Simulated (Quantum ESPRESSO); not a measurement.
CuO:

```
Cu O
1.0
     2.55255    0.00000    0.00000
     0.00000    2.55255    0.00000
     0.00000    0.00000    2.55255
Cu O
1 1
Direct
  0.00000 0.00000 0.00000
  0.50000 0.50000 0.50000
```

Measurements of this composition are mostly on another form, of space group No. 15.

Base run:

```yaml
Program: Quantum ESPRESSO 7.5
Functional: PBEsol
Potentials_or_basis: SSSP 1.3 efficiency PBE
Cutoff: 748 eV
Density_cutoff: 5987 eV
k_mesh: 10 × 10 × 10
Occupations: fermi-dirac, width 0.05 eV
Spin: no spin polarisation
Hubbard_terms: Cu d U = 4 eV
```

Its results: band gap on the k mesh none (metal or under the smearing width); pressure 12.9 GPa.

Q: The run is repeated on the same cell with these changes: hubbard terms from Cu d U = 4 eV to Cu d U = 1 eV. What comes out?

A: Band gap on the k mesh none (metal or under the smearing width); pressure 10.2 GPa.

Caveats: the potentials were made for another functional, which shifts forces and pressure; an odd number of electrons without spin polarisation forces a metal; a magnetic or distorted state may lie lower; the run has no spin polarisation; U without spin polarisation on a metal has little footing.

Cost: two timed runs behind this (PBEsol+U single point; inputs of 2 atoms) needed 30 s of wall time each, on one thread of AMD EPYC 7571. Launch command: `OMP_NUM_THREADS=1 pw.x -in pw.in > pw.out`. The hosts were shared with other jobs, which can slow a run.
